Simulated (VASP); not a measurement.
The system is WCl5.

```
W Cl
1.0
     6.62064   -0.07339    0.03289
    -2.25360    7.19187   -0.06395
    -1.10040   -2.61969    8.02091
W Cl
2 10
Direct
  0.88696 0.77088 0.76316
  0.14895 0.23698 0.20759
  0.95392 0.74461 0.54514
  0.66619 0.53122 0.72409
  0.19065 0.71282 0.88478
  0.62184 0.91123 0.70806
  0.83866 0.88574 0.10544
  0.01819 0.22976 0.45224
  0.34155 0.49844 0.26463
  0.84085 0.33157 0.09769
  0.34482 0.03920 0.26777
  0.13942 0.08328 0.85254
```

The cell was built by a generator and needn't be a form met in nature.

* Program: VASP 6.6.1
* Task: relaxation of cell and atoms
* Functional: PBE
* Potentials or basis: VASP PAW PBE potentials, release 64 (W_sv, Cl)
* Cutoff: 520 eV
* k mesh: 4 × 4 × 3
* Occupations: gaussian, width 0.15 eV
* Spin: no spin polarisation

At the start: pressure 10.1 GPa; volume 31.66 Å³/atom.

Question: How do energy, volume and symmetry change on relaxing?

Answer: Over 74 steps the energy falls by 620.1 meV/atom and the volume is 32.73 Å³/atom (+3.4 %); space group P-1 (No. 2, to 0.05 Å).

The path:
```tsv
step	energy change (eV)	largest force (eV/Å)	pressure (GPa)	volume (Å³)
1	0.0000	17.1493	10.11	379.93
3	0.0415	3.0924	-4.93	485.05
5	-3.7588	3.6262	-5.01	428.12
7	-5.8237	4.1161	-0.17	391.87
9	-5.9269	3.6659	-1.43	396.53
11	-6.7722	1.2604	-0.62	387.34
13	-7.0606	1.4416	0.81	377.83
15	-7.2576	0.7886	-0.56	380.35
17	-7.3453	0.6126	0.00	376.47
19	-7.3773	0.3377	0.41	375.55
21	-7.3991	0.3913	-0.31	380.42
23	-7.4122	0.1894	0.05	380.11
25	-7.4213	0.1379	0.09	380.70
27	-7.4252	0.1322	-0.03	382.31
29	-7.4298	0.0824	0.08	383.24
31	-7.4297	0.2394	0.21	384.13
33	-7.4328	0.0966	0.03	385.36
35	-7.4343	0.0752	0.00	386.49
37	-7.4348	0.1187	0.06	386.64
39	-7.4351	0.1986	-0.01	388.62
41	-7.4368	0.0519	0.03	388.32
43	-7.4375	0.0681	-0.08	389.49
45	-7.4374	0.0479	0.02	389.10
47	-7.4375	0.0620	0.00	389.39
49	-7.4380	0.0374	-0.05	390.27
51	-7.4379	0.0772	-0.07	390.81
53	-7.4380	0.0475	-0.07	390.49
55	-7.4384	0.0726	0.01	390.64
57	-7.4389	0.0828	0.01	390.86
59	-7.4389	0.0365	0.00	390.79
61	-7.4392	0.0400	0.00	390.94
63	-7.4396	0.0572	-0.02	391.36
65	-7.4398	0.0918	0.11	391.38
67	-7.4403	0.0442	0.05	391.63
69	-7.4409	0.0391	-0.01	392.60
71	-7.4411	0.0524	-0.06	392.92
73	-7.4411	0.0430	-0.04	392.87
74	-7.4414	0.0271	0.00	392.72
```

Final structure:
```cif
data_structure
_symmetry_space_group_name_H-M 'P 1'
_symmetry_Int_Tables_number 1
_cell_length_a 6.6890
_cell_length_b 7.6926
_cell_length_c 8.4205
_cell_angle_alpha 104.539
_cell_angle_beta 98.269
_cell_angle_gamma 105.896
_cell_volume 392.72
loop_
_atom_site_label
_atom_site_type_symbol
_atom_site_fract_x
_atom_site_fract_y
_atom_site_fract_z
_atom_site_occupancy
W1 W 0.88748 0.78244 0.77812 1
W2 W 0.11131 0.21392 0.20077 1
Cl1 Cl 0.97606 0.75238 0.52559 1
Cl2 Cl 0.63725 0.49630 0.72454 1
Cl3 Cl 0.15763 0.68305 0.88163 1
Cl4 Cl 0.63957 0.92361 0.71279 1
Cl5 Cl 0.84720 0.88414 0.07630 1
Cl6 Cl 0.02264 0.24200 0.45308 1
Cl7 Cl 0.36334 0.49906 0.25620 1
Cl8 Cl 0.84229 0.31571 0.09889 1
Cl9 Cl 0.35746 0.07013 0.26377 1
Cl10 Cl 0.14976 0.11299 0.90145 1
```

The PBE cell relaxation behind this (12 atoms in its input) took 44 min of wall time on 4 MPI ranks of Intel Xeon Platinum 8488C (Sapphire Rapids). Command: `mpirun -np 4 vasp_std > vasp.out`. The host was shared with other jobs.
